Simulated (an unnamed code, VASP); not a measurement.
## Cross-check of Si between VASP and the unnamed code

Aim: how closely do two programs agree when they are given the same cell, functional and k mesh? The cell is taken from a series of runs on this material, whose earlier steps may have relaxed, scaled, displaced or heated it; both programs get it as it stands.

Program: the unnamed code. Level of theory: plane waves, with VASP 6.6.1 beside it; HSE06. Results are calculated unless marked as measured.

This is not the structure that Si takes at ambient pressure and room temperature (diamond type); it is a model or a phase of other conditions.

## 1. The structure

The structure is tetragonal, space group I4_1/amd (No. 141). Conventional cell: a = 3.957 Å, b = 3.957 Å, c = 5.291 Å, α = 90.00°, β = 90.00°, γ = 90.00°. Si has 4 Si at 2.38 Å nearest.

## 2. VASP: single point, HSE06

With cell and atoms fixed, the geometry can't cause a difference; cores, projectors, grids and the points listed under the comparison can.

Lines of VASP's logs that name or quote its potential files are left out.

The run reads the wave functions of an earlier VASP run, which isn't shown here.

INCAR reads:

```
SYSTEM = Si
PREC = Accurate
ENCUT = 400
EDIFF = 1E-06
NELM = 100
ISMEAR = -1
SIGMA = 0.02
LREAL = .FALSE.
ALGO = Normal
LHFCALC = .TRUE.
AEXX = 0.25
GGA = PE
HFSCREEN = 0.208
LASPH = .TRUE.
NBANDS = 14
PRECFOCK = Fast
LORBIT = 11
LWAVE = .FALSE.
LCHARG = .FALSE.
KPAR = 8
ISIF = 2
```

POSCAR reads:

```
Si
1.0
    3.9572692700      0.0000000000      0.0000000000
    0.0000000000      3.9572692700      0.0000000000
    0.0000000000      0.0000000000      5.2913875649
Si
4
Direct
    0.0000000000      0.0000000000      0.5000000000
    0.5000000000      0.0000000000      0.7500000000
    0.5000000000      0.5000000000      0.0000000000
    0.0000000000      0.5000000000      0.2500000000
```

KPOINTS reads:

```
Automatic mesh
0
Gamma
5 5 4
0 0 0
```

Potentials, in the order of the species: Si (PBE family, release 64).

Run with:

```bash
> mpirun -np 8 vasp_std
```

Numbers of over 12 decimals in the logs are rounded to 6 here.

Output:

```text
[banner, memory and clock lines left out]
running    8 mpi-ranks, on    1 nodes
 distrk:  each k-point on    1 cores,    8 groups
 distr:  one band on    1 cores,    1 groups

 POSCAR found type information on POSCAR Si
 POSCAR found :  1 types and       4 ions
|                                                                             |
|           W    W    AA    RRRRR   N    N  II  N    N   GGGG   !!!           |
|           W    W   A  A   R    R  NN   N  II  NN   N  G    G  !!!           |
|           W    W  A    A  R    R  N N  N  II  N N  N  G       !!!           |
|           W WW W  AAAAAA  RRRRR   N  N N  II  N  N N  G  GGG   !            |
|           WW  WW  A    A  R   R   N   NN  II  N   NN  G    G                |
|           W    W  A    A  R    R  N    N  II  N    N   GGGG   !!!           |
|                                                                             |
|     For optimal performance we recommend to set                             |
|       NCORE = 2 up to number-of-cores-per-socket                            |
|     NCORE specifies how many cores store one orbital (NPAR=cpu/NCORE).      |
|     This setting can greatly improve the performance of VASP for DFT.       |
|     The default, NCORE=1 might be grossly inefficient on modern             |
|     multi-core architectures or massively parallel machines. Do your        |
|     Unfortunately you need to use the default for GW and RPA                |
|     calculations (for HF NCORE is supported but not extensively tested      |
|     yet).                                                                   |
|                                                                             |

 LDA part: xc-table for (Slater+PW92), standard interpolation
 found WAVECAR, reading the header
 POSCAR, INCAR and KPOINTS ok, starting setup
 FFT: planning ... GRIDC
 FFT: planning ... GRID_SOFT
 FFT: planning ... GRID
 reading WAVECAR
 the WAVECAR file was read successfully
 initial charge from wavefunction
 entering main loop
       N       E                     dE             d eps       ncg     rms          rms(c)
DAV:   1    -0.249927649845E+02   -0.24993E+02   -0.66385E-01   504   0.574E+00    0.476E+00
DAV:   2    -0.249989770272E+02   -0.62120E-02   -0.22912E-02   600   0.102E+00    0.311E+00
DAV:   3    -0.249980599193E+02    0.91711E-03   -0.43324E-04   618   0.143E-01    0.185E+00
DAV:   4    -0.249976526846E+02    0.40723E-03   -0.90473E-05   594   0.608E-02    0.107E+00
DAV:   5    -0.249975086059E+02    0.14408E-03   -0.36733E-05   576   0.373E-02    0.612E-01
DAV:   6    -0.249974597963E+02    0.48810E-04   -0.14130E-05   588   0.228E-02    0.347E-01
DAV:   7    -0.249974445494E+02    0.15247E-04   -0.48059E-06   564   0.131E-02    0.197E-01
DAV:   8    -0.249974396390E+02    0.49104E-05   -0.16081E-06   324   0.773E-03    0.113E-01
DAV:   9    -0.249974381416E+02    0.14974E-05   -0.81450E-07   276   0.579E-03    0.634E-02
DAV:  10    -0.249974378430E+02    0.29861E-06   -0.26376E-07   282   0.336E-03
   1 F= -.24997438E+02 E0= -.24997438E+02  d E =-.281634E-08
```

Parts of OUTCAR (step 2):

```text
ion  position               nearest neighbor table
   1  0.000  0.000  0.500-   2 2.38   4 2.38   4 2.38   2 2.38
   2  0.500  0.000  0.750-   1 2.38   3 2.38   3 2.38   1 2.38
   3  0.500  0.500  0.000-   2 2.38   4 2.38   2 2.38   4 2.38
   4  0.000  0.500  0.250-   1 2.38   3 2.38   1 2.38   3 2.38

  LATTYP: Found a simple tetragonal cell.
 ALAT       =     3.9572692700
 C/A-ratio  =     1.3371310376

 Subroutine GETGRP returns: Found 16 space group operations
 (whereof  8 operations were pure point group operations)

The static configuration has the point symmetry D_2d.
 The point group associated with its full space group is D_4h.

 Found     18 irreducible k-points:

   k-points           NKPTS =     18   k-points in BZ     NKDIM =    100   number of bands    NBANDS=     14

   dimension x,y,z NGX =    28 NGY =   28 NGZ =   36
   dimension x,y,z NGXF=    56 NGYF=   56 NGZF=   72

   ENCUT  =  400.0 eV  29.40 Ry    5.42 a.u.   6.45  6.45  8.63*2*pi/ulx,y,z

   NELECT =      16.0000    total number of electrons

 k-points in reciprocal lattice and weights: Automatic mesh
   0.00000000  0.00000000  0.00000000       0.010
   0.20000000  0.00000000  0.00000000       0.040
   0.40000000  0.00000000  0.00000000       0.040
   0.20000000  0.20000000  0.00000000       0.040
   0.40000000  0.20000000  0.00000000       0.080
   0.40000000  0.40000000  0.00000000       0.040
   0.00000000  0.00000000  0.25000000       0.020
   0.20000000  0.00000000  0.25000000       0.080
   0.40000000  0.00000000  0.25000000       0.080
[...]
0.40000000  0.20000000  0.50000000       0.080
   0.40000000  0.40000000  0.50000000       0.040

  exchange ACFDT corr.  =         0.00000000  see jH, gK, PRB 81, 115126

 average (electrostatic) potential at core
       1 -79.9321       2 -79.9321       3 -79.9321       4 -79.9321

 E-fermi :   5.7158

 k-point     1 :       0.0000    0.0000    0.0000
  band No.  band energies     occupation
    ...
      4       1.8132      2.00000
      5       1.8132      2.00000
      6       5.0123      2.00000
      7       5.0123      2.00000
      8       5.4083      2.00000
      9       6.2027      0.00000
     10       6.2027      0.00000
     11       8.3275      0.00000
     12       8.5291      0.00000
     13       8.5291      0.00000
    ...

 k-point     2 :       0.2000    0.0000    0.0000
  band No.  band energies     occupation
    ...
      4       0.8293      2.00000
      5       2.1065      2.00000
      6       2.9620      2.00000
      7       4.1935      2.00000
      8       4.7679      2.00000
      9       6.5232      0.00000
     10       8.5720      0.00000
     11       8.6505      0.00000
     12       8.9037      0.00000
     13       9.1530      0.00000
    ...

 k-point     3 :       0.4000    0.0000    0.0000
  band No.  band energies     occupation
    ...
      4       0.3732      2.00000
      5       0.8519      2.00000
      6       2.2438      2.00000
      7       2.9163      2.00000
      8       3.9728      2.00000
      9       7.4077      0.00000
     10       8.4312      0.00000
     11      10.0120      0.00000
     12      10.4489      0.00000
     13      11.7842      0.00000
    ...

  Total       -2.4474913     -2.4474913      0.1384173      0.0000000      0.0000000      0.0000000
  in kB      -47.3228569    -47.3228569      2.6763338      0.0000000      0.0000000      0.0000000
  external PRESSURE =     -30.6564600 kB  Pullay stress =       0.0000000 kB

  energy-cutoff  :      400.00
  volume of cell :       82.86
      direct lattice vectors                 reciprocal lattice vectors
     3.957269270  0.000000000  0.000000000     0.252699509  0.000000000  0.000000000
     0.000000000  3.957269270  0.000000000     0.000000000  0.252699509  0.000000000
     0.000000000  0.000000000  5.291387565     0.000000000  0.000000000  0.188986346

 POSITION                                       TOTAL-FORCE (eV/Angst)
 -----------------------------------------------------------------------------------
      0.00000      0.00000      2.64569         0.000000     -0.000000      0.000000
      1.97863      0.00000      3.96854         0.000000      0.000000     -0.000000
      1.97863      1.97863      0.00000        -0.000000     -0.000000      0.000000
      0.00000      1.97863      1.32285        -0.000000      0.000000      0.000000
 -----------------------------------------------------------------------------------
    total drift:                               -0.000001      0.000004     -0.000040

  FREE ENERGIE OF THE ION-ELECTRON SYSTEM (eV)
  ---------------------------------------------------
  free  energy   TOTEN  =       -24.9974378430 eV

  energy  without entropy=      -24.9974378402  energy(sigma->0) =      -24.99743784

 total charge
# of ion       s       p       d       tot
------------------------------------------
    1        0.759   0.938   0.000   1.697
    2        0.759   0.938   0.000   1.697
    3        0.759   0.938   0.000   1.697
    4        0.759   0.938   0.000   1.697
--------------------------------------------------
tot          3.035   3.753   0.000   6.788

[... 3 further parts left out ...]
```

The run ends at a pressure of -3.07 GPa.

[end of part 1 of 2]

[Lines on the potential files, build, host, timing and source positions are cut from VASP's logs without a mark.]

[Logs are printed without paths, hosts, clocks, repeated set-up lines and the standing remarks that a program may print on its own settings, such as how far it seeks lower states.]

[Hosts, paths, dates, database ids (printed as entryN), source tags and the programs' standing remarks are cut or masked in the printed files.]

[VASP runs that did not converge can be left out without a line of their own.]
